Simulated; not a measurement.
All numbers below come from an electronic-structure code, DFT PBE, scalar-relativistic, plane waves, PAW. All cells share a 420 eV cutoff and Γ-centred k meshes spaced at most about 0.3 Å⁻¹ (about 0.25 or finer for metals, 2π included). No spin polarisation.

Each guess is relaxed in cell and atoms at zero pressure, on a coarse mesh first where it starts far from rest and then on a converged one. The steps can't lower the symmetry of the start, but it can rise. Energies are static (0 K, no zero-point motion).

Two unrelaxed guesses for ScB2P3:

Guess 1.

Space group P4mm (No. 99). a = 3.402 Å, b = 3.402 Å, c = 7.222 Å, α = 90.00°, β = 90.00°, γ = 90.00°
| atom | site | symmetry | x | y | z |
| --- | --- | --- | --- | --- | --- |
| Sc | 1a | 4mm | 0.0000 | 0.0000 | 0.6251 |
| B | 1b | 4mm | 0.5000 | 0.5000 | 0.7286 |
| B | 1a | 4mm | 0.0000 | 0.0000 | 0.2702 |
| P | 2c | 2mm. | 0.5000 | 0.0000 | 0.9986 |
| P | 1b | 4mm | 0.5000 | 0.5000 | 0.3789 |

Guess 2.

Space group P6/mmm (No. 191). a = 5.429 Å, b = 5.429 Å, c = 3.613 Å, α = 90.00°, β = 90.00°, γ = 120.00°
| atom | site | symmetry | x | y | z |
| --- | --- | --- | --- | --- | --- |
| Sc | 1a | 6/mmm | 0.0000 | 0.0000 | 0.0000 |
| B | 2c | -6m2 | 0.6667 | 0.3333 | 0.0000 |
| P | 3g | mmm | 0.0000 | 0.5000 | 0.5000 |

Task: Where do they end, and which end is lower?

Result: Guess 2 ends lower, by 43 meV/atom. Guess 1: P4mm at 13.9 Å³/atom → P4mm at 12.7 Å³/atom; Guess 2: P6/mmm at 15.4 Å³/atom → P6/mmm at 12.5 Å³/atom. The shortest distance is 1.85 Å (B–P) in the end of guess 1 and 2.15 Å (B–P) in the end of guess 2. The end of guess 1 holds P–P nets (shortest 2.39 Å); in the end of guess 2 the shortest P–P distance is 2.69 Å, near bonding range too. End of guess 1. Conventional cell: a = 3.377 Å, c = 6.688 Å. Around Sc lie 5 B at 2.39–2.50 Å and 8 P at 2.85–2.91 Å; B on its first site has 1 P at 1.85 Å, 4 Sc at 2.39 Å and 4 P at 2.71 Å; P on a site of symmetry 2mm has 4 P at 2.39 Å, 2 B at 2.54 Å, 2 B at 2.71 Å and 2 Sc at 2.85 Å; 2 more sites not described. End of guess 2. Conventional cell: a = 5.384 Å, c = 2.978 Å. Sc has 2 Sc at 2.98 Å, 12 P at 3.08 Å and 6 B at 3.11 Å; B is surrounded by 6 P at 2.15 Å, 5 B at 2.98–3.11 Å and 3 Sc at 3.11 Å; around P lie 4 B at 2.15 Å, 4 P at 2.69 Å, 2 P at 2.98 Å and 4 Sc at 3.08 Å.

Ends held by symmetry can be saddle points. Neither end is the lowest form computed: that has space group I4/mmm (No. 139) and lies 252 meV/atom below the better end. Even the lowest of the cells shown lies +0.37 eV/atom against the elements. Some candidate types were left out of the draw beforehand, so a known form may be missing.
